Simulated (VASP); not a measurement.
# VASP 6.6.1 run: MgTe

INCAR

```
EDIFFG = -5E-3
NELM = 65
ENCUT = 600
NSW = 40
GGA = CA
LREAL = .FALSE.
SIGMA = 0.02
PREC = Accurate
LWAVE = .FALSE.
NBANDS = 11
LASPH = .TRUE.
ISIF = 3
ISMEAR = -1
EDIFF = 1E-7
LCHARG = .FALSE.
IBRION = 2
```

KPOINTS

```
KPOINTS created by Atomic Simulation Environment
0
Gamma
6 6 6
0 0 0
```

POSCAR

```
Mg Te
 1.0000000000000000
    -0.0000000000000000    2.9879090732892584    2.9879090732892584
     2.9879090732892584   -0.0000000000000000    2.9879090732892584
     2.9879090732892584    2.9879090732892584    0.0000000000000000
 Mg  Te
   1   1
Cartesian
  0.0000000000000000  0.0000000000000000  0.0000000000000000
  2.9879090732892584  2.9879090732892584  2.9879090732892584
```

The recommended LDA PAW datasets give the neutral cell 8 valence electrons.

Command

```
mpirun -np 1 vasp_std
```

Question: How does this run end, and what does it give?

Answer: It converged. Results: relaxed cell vector lengths 4.132, 4.132, 4.132 Å; relaxed cell volume 49.87 Å³.

OSZICAR

```
N       E                     dE             d eps       ncg     rms          rms(c)
DAV:   1     0.199053605203E+02    0.19905E+02   -0.35106E+03   352   0.635E+02
DAV:   2    -0.622687931095E+01   -0.26132E+02   -0.25153E+02   429   0.829E+01
DAV:   3    -0.752530767234E+01   -0.12984E+01   -0.12964E+01   447   0.202E+01
DAV:   4    -0.753898207219E+01   -0.13674E-01   -0.13674E-01   405   0.246E+00
DAV:   5    -0.753925993633E+01   -0.27786E-03   -0.27786E-03   434   0.337E-01    0.323E+00
DAV:   6    -0.733596058265E+01    0.20330E+00   -0.30069E-01   382   0.186E+00    0.211E+00
DAV:   7    -0.728832788923E+01    0.47633E-01   -0.18666E-01   394   0.151E+00    0.797E-01
DAV:   8    -0.728589303770E+01    0.24349E-02   -0.84953E-03   382   0.460E-01    0.246E-01
DAV:   9    -0.728581849392E+01    0.74544E-04   -0.47164E-04   403   0.116E-01    0.696E-02
DAV:  10    -0.728581161689E+01    0.68770E-05   -0.32273E-05   400   0.274E-02    0.335E-02
...
DAV:   8    -0.732126164748E+01    0.14940E-07   -0.21338E-08   191   0.897E-04
   2 F= -.73212616E+01 E0= -.73212611E+01  d E =-.354512E-01
       N       E                     dE             d eps       ncg     rms          rms(c)
DAV:   1    -0.732389763895E+01   -0.26360E-02   -0.33405E-02   367   0.694E-01    0.205E-01
DAV:   2    -0.732238698989E+01    0.15106E-02   -0.30071E-03   355   0.244E-01    0.107E-01
DAV:   3    -0.732203279984E+01    0.35419E-03   -0.14422E-03   367   0.141E-01    0.470E-02
DAV:   4    -0.732202545186E+01    0.73480E-05   -0.34479E-05   393   0.355E-02    0.493E-02
DAV:   5    -0.732201761884E+01    0.78330E-05   -0.47445E-06   373   0.103E-02    0.551E-03
DAV:   6    -0.732201753559E+01    0.83259E-07   -0.49507E-07   396   0.325E-03
   3 F= -.73220175E+01 E0= -.73220169E+01  d E =-.362071E-01
```

Standard output (part)

```
POSCAR found type information on POSCAR MgTe
 POSCAR found :  2 types and       2 ions
 LDA part: xc-table for (Slater(with rela. corr.)+CA(PZ))
 , standard interpolation
 POSCAR, INCAR and KPOINTS ok, starting setup
 WAVECAR not read
 entering main loop
 curvature:   0.00 expect dE= 0.000E+00 dE for cont linesearch  0.000E+00
 search vector abs. value=  0.795E-01
 bond charge predicted
 trial-energy change:   -0.035451  1 .order   -0.033653   -0.079482    0.012176
 bond charge predicted
 curvature:  -0.43 expect dE=-0.101E-06 dE for cont linesearch -0.101E-06
 search vector abs. value=  0.235E-06
 reached required accuracy - stopping structural energy minimisation
```

```
ionic step  ΔE (meV/atom)  volume (Å³)  largest force (eV/Å)  pressure (GPa)  electronic steps
         1            0.0        53.35                 0.000           -3.15                13
         2          -17.7        49.41                 0.000            0.52                 8
         3          -18.1        49.87                 0.000            0.01                 6
```

On sound settings the LDA relaxation ends at 49.87 Å³.

The VASP run behind this (2 atoms in its input) needed 24 s of wall time on one MPI rank of Intel Xeon Platinum 8488C. The host was shared with other jobs, which can slow a run.
